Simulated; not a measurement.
Zincblende AgI, relaxed with r2SCAN in a plane-wave code: space group F-43m (No. 216), cubic; a = 6.577 Å in the conventional setting, 35.57 Å³ an atom. Around Ag lie 4 I at 2.85 Å; around I lie 4 Ag at 2.85 Å. The cell was then strained (x, y and z are the cube axes), with the atoms relaxed again; stress is positive in compression. No spin polarisation and no zero-point or thermal motion.

- Isotropic +1.0 % on every length: the pressure changes by -0.80 GPa.
- Epitaxial strain of +1.5 % in the (001) plane: the free normal strain is -2.59 % and the in-plane stress changes by -0.19 GPa.
- Uniaxial strain of +2.0 % along [111], atoms relaxed: the xy stress changes by -0.113 GPa.

Problem. What bulk modulus does the isotropic step give?

Solution. Δ ln V = 3 ln(1.0100) = +0.0299, so B ≈ −ΔP/Δ ln V = 27 GPa.

Problem. What do the film's normal strain and stress say about the elastic constants?

Solution. ε⊥/ε∥ = (-0.0259)/(+0.0150) = -1.73, which linear elasticity sets to −2C₁₂/C₁₁. The biaxial modulus is M = −Δσ/ε∥ = 13 GPa.

Problem. How much elastic energy does the film store, with 35.57 Å³ an atom?

Solution. u = M ε∥² = −Δσ ε∥ = +0.19 × (+0.0150) = 0.0029 GPa, and 1 GPa Å³ is 6.2415 meV: 0.63 meV an atom. The total energies of the two runs differ by 0.68 meV an atom.

Problem. Estimate C₄₄.

Solution. A strain ε along [111] has ε_xy = ε/3 = +0.00667, an engineering shear of 2ε/3, so C₄₄ ≈ −Δσ_xy/(2ε/3) = 8 GPa, atoms relaxed.

Run times: 4 timed runs behind this (r2SCAN single point; inputs of 2 atoms) took 2.4 to 16 s of wall time each, on 2 to 4 threads of Arm Neoverse N1 (where recorded). Launch command of the longest: `dft run input.yaml --threads 2 --pin off --max-ram 2211MiB --backend cpu --events-out ev --progress --plain --runs-dir out`. Some hosts were shared with other jobs. The program was a development build.
